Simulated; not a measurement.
## Where the states of MgBr2 lie

```
Mg Br
1.0
     0.00000    3.42032    3.42032
     3.42032    0.00000    3.42032
     3.42032    3.42032    0.00000
Mg Br
1 2
Direct
  0.00000 0.00000 0.00000
  0.25000 0.25000 0.25000
  0.75000 0.75000 0.75000
```

Conventional cell: a = 6.841 Å, b = 6.841 Å, c = 6.841 Å, α = 90.00°, β = 90.00°, γ = 90.00°. Mg (atom 1) is surrounded by 8 Br at 2.96 Å. Around Br (atom 2) lie 4 Mg at 2.96 Å.

The structure comes from a relaxation in the same program, started in the fluorite type, and has space group Fm-3m. Whether it is a known phase or the ground state wasn't checked.

Method: DFT, PBE, all-electron LAPW, scalar-relativistic.

The runs use a Γ-centred 9×9×9 k mesh, Fermi–Dirac smearing of 0.05 eV, basis error target 1 meV/atom, no spin polarisation.

Problem. Which of the resolved shells contributes most in the top eV of the valence band?

Solution. Br 4p, with 99 % of all states there; Mg 3s follows with 0 %.

Problem. Tabulate the density of states.

Solution. States per eV and cell, averaged over 0.6 eV, from -4.7 to 6.5 eV, with energies (bin centres) from the valence-band top; empty bins are left out. The partial columns, the largest 3 alone, are projections on Löwdin-orthogonalised atomic shells (those that the program's projection atoms carry: the occupied ones and, for some elements, an empty d or f shell; other empty shells have no column), summed over atoms of an element. Weights on diffuse s and p shells depend on that basis and aren't pure angular character.
| E (eV) | total | Br 4p | Mg 3s | Br 4s |
| --- | --- | --- | --- | --- |
| -4.5 | 1.19 | 0.92 | 0.25 | 0.01 |
| -3.9 | 2.33 | 2.05 | 0.23 | 0.03 |
| -3.3 | 3.54 | 3.34 | 0.12 | 0.03 |
| -2.7 | 2.94 | 2.82 | 0.05 | 0.03 |
| -2.1 | 2.35 | 2.22 | 0.06 | 0.03 |
| -1.5 | 2.53 | 2.44 | 0.02 | 0.01 |
| -0.9 | 3.44 | 3.37 | 0.01 | 0.01 |
| -0.3 | 1.68 | 1.67 | 0.00 | 0.00 |
| 2.1 | 0.05 | 0.01 | 0.03 | 0.01 |
| 2.7 | 0.57 | 0.11 | 0.34 | 0.03 |
| 3.3 | 1.53 | 0.34 | 0.91 | 0.04 |
| 3.9 | 1.18 | 0.30 | 0.74 | 0.02 |
| 4.5 | 0.34 | 0.00 | 0.02 | 0.00 |
| 5.1 | 0.95 | 0.02 | 0.05 | 0.01 |
| 5.7 | 1.55 | 0.03 | 0.06 | 0.00 |
| 6.3 | 2.18 | 0.04 | 0.05 | 0.00 |

The run behind this (3 atoms in its input) took 16 s of wall time on one thread (processor not recorded). The program was a development build.
